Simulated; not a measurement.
Level of theory: DFT PBE, scalar-relativistic, plane waves, PAW. Settings: cutoff 420 eV, Γ-centred meshes spaced at most about 0.3 Å⁻¹, and about 0.25 Å⁻¹ or finer for metals (2π included), Gaussian smearing. No spin polarisation in the final relaxations.

All energies are static (0 K, no zero-point motion). All come from trial cells, and lower structures may exist.

Task: Which of these relaxed structures of K3Ta is the lowest in energy?
A. Space group P-6m2 (No. 187), hexagonal, a = 3.396 Å, c = 14.808 Å. Around K on a site of symmetry -6m2 lie 6 K at 3.40 Å; K on a site of symmetry 3m is surrounded by 6 K at 3.40 Å and 3 Ta at 3.68 Å; Ta has 6 Ta at 3.40 Å and 6 K at 3.68 Å.
B. Space group P6_3/mcm (No. 193), hexagonal, a = 10.832 Å, c = 4.937 Å. K has 2 Ta at 3.71 Å and 4 K at 4.28 Å; Ta is surrounded by 2 Ta at 2.47 Å and 6 K at 3.71 Å.
C. Space group C2/m (No. 12), monoclinic, a = 7.545 Å, b = 13.026 Å, c = 8.605 Å, β = 97.1°. K on a site of symmetry -1 is surrounded by 2 Ta at 3.77 Å, 2 K at 3.77 Å, 2 Ta at 4.07 Å, 2 K at 4.12 Å and 4 K at 4.50–4.63 Å; around K on a site of symmetry 2 lie 2 Ta at 3.82 Å, 1 K at 4.12 Å and 12 K at 4.46–5.05 Å; K on a site of symmetry m has 1 Ta at 3.79 Å, 1 Ta at 4.02 Å, 6 K at 4.12–4.50 Å, 1 Ta at 4.35 Å and 6 K at 4.75–4.97 Å; around Ta lie 1 Ta at 2.22 Å, 8 K at 3.77–4.07 Å and 1 K at 4.35 Å.

Result: B. It has space group P6_3/mcm (No. 193); the next, C, with space group C2/m (No. 12), lies 82 meV/atom higher. Counting all near atoms (those within 1.25 times the shortest distance at each site; a plus sign parts nearer from farther groups; a slash parts the counts of unlike sites), the lowest has K 2+6, Ta 2 and the next has K 9/12, Ta 1. Even the lowest lies +0.86 eV/atom against the elements.

These runs have no spin–orbit coupling, which can matter for Ta. A magnetic state wasn't ruled out in cells without spin, among them P6_3/mcm. Cells relaxed within their symmetry can be saddle points. Some types were kept out of the candidates beforehand, so the set may lack a known form.

Timing: 3 of the runs behind this (PBE cell relaxation; inputs of 4 to 8 atoms) needed 2.5 to 12 min of wall time each, on one thread of Intel Xeon 6975P-C (Granite Rapids). Launch command: `dft run input.yaml --threads 1 --pin off --max-ram 2560MiB --backend cpu --events-out ev --progress --plain --runs-dir out`. The hosts were shared, so the times are rough. The program was a development build.
